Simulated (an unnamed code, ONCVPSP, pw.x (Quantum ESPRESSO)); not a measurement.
## From atom to crystal: ONCV potential for phosphorus (P)

- Element: P (Z = 15)
- Generator: ONCVPSP 4.0.1
- Type: optimised norm-conserving Vanderbilt (ONCV)
- Functional: PBE
- Relativity: scalar-relativistic
- Frozen core: [Ne]
- Valence charge: 5
- Reference configuration: 3s2 3p2 (charge +1)
- Partial waves: 3s: rc 1.35 bohr, ncon 3, nbas 6, qcut 5.4 1/bohr, local; 3p: rc 1.65 bohr, ncon 4, nbas 8, qcut 4.6 1/bohr, 2 projectors, debl 2.1 Ha; d scattering state at 0.16 Ha: rc 1.45 bohr, ncon 4, nbas 7, qcut 5.9 1/bohr, 2 projectors, debl 3.8 Ha
- Local potential: the s channel
- Core correction: Teter function, fcfact 4.5, rcfact 1.2

Crystal test: sc P in pw.x 7.5, no spin, 13³ k-points, Fermi–Dirac smearing 0.01 Ry, cutoffs 50/200 Ry. The reference is all-electron LAPW (unnamed code) with the same functional, mesh and smearing; V0 and B0 come from Birch–Murnaghan fits to the pressures at five volumes. Errors are pseudo minus all-electron; Δ is the rms difference of the E(V) curves that follow from these fits, minima aligned, over ±6 % about the mean V0. Mesh and smearing are coarse, so the numbers serve the comparison and aren't converged zero-temperature values; the lattice is a test structure that the element need not adopt.

All-electron: a0 = 2.447 Å (V0 = 14.66 Å³/atom), B0 = 113.3 GPa.

How far does the potential miss the all-electron equation of state?

mean pressure error (GPa): +0.39; a0 (Å): 2.450; a0 error (%): +0.11; B0 error (%): -1.0; Δ (meV/atom): 1.2.

| V (Å³/atom) | P all-electron (GPa) | P pseudo (GPa) |
| --- | --- | --- |
| 13.890 | 7.01 | 7.47 |
| 14.255 | 3.42 | 3.82 |
| 14.621 | 0.27 | 0.65 |
| 14.987 | -2.41 | -2.05 |
| 15.352 | -4.62 | -4.28 |

At the middle volume, how do free energy and pressure move when the wave cutoff is lowered (ecutrho kept at four times it)?

| cutoff (Ry) | shift of F (meV/atom) | shift of P (GPa) |
| --- | --- | --- |
| 22 | +70.8 | -2.58 |
| 30 | +11.2 | -0.18 |
| 40 | +1.9 | -0.12 |

The run at the middle volume (84 k-points, 7 iterations) took about 3.8 s on one core of a shared host (AMD EPYC 9R45 96-Core Processor, 96 threads, 376 GiB, load 76).
